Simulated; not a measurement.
# Two states of SrFeO$_{3}$

```
Fe O Sr
1.0
     3.96210    0.00000    0.00000
     0.00000    7.92419    0.00000
     0.00000    0.00000    3.96210
Fe O Sr
2 6 2
Direct
  0.50000 0.25000 0.50000
  0.50000 0.75000 0.50000
  0.50000 0.25000 0.00000
  0.50000 0.75000 0.00000
  0.00000 0.25000 0.50000
  0.00000 0.75000 0.50000
  0.50000 0.00000 0.50000
  0.50000 0.50000 0.50000
  0.00000 0.00000 0.00000
  0.00000 0.50000 0.00000
```

Single point with PBE, with U_eff = 6.37 eV on Fe d, U_eff = 1.46 eV on O p (all-electron-ortho-atomic projectors). Cutoff 420 eV, PAW datasets, 6×3×6 Γ-centred k mesh, fermi-dirac filling (width 0.1 eV).

State A: Fe1 up, Fe2 down (collinear spin). State B: Fe1 up, Fe2 up (collinear spin).

Problem. Compare the two self-consistent states.

Solution. State B is lower by 18.8 meV an atom at zero smearing; in free energy at this smearing B lies -17.2 meV an atom from A.

| state | free energy (meV/atom) | largest moment in a small sphere (μB) | net moment (μB/cell) | gap on mesh (eV) | pressure (GPa) | largest force (eV/Å) |
| --- | --- | --- | --- | --- | --- | --- |
| A | 17.2 | 3.78 | 0.00 | metal | -3.3 | 0.00 |
| B | 0.0 | 3.81 | 8.46 | metal | -3.9 | 0.00 |

Origin: a known structure type with other elements, at an estimated volume, so it need not be a known compound. Caveats: another magnetic order, which this cell may not hold, can open a gap.

Of two timed runs behind this (inputs of 10 atoms), the shorter took 44 s of wall time and the longer 52 s, on 2 threads (processor not recorded). The program was a development build.
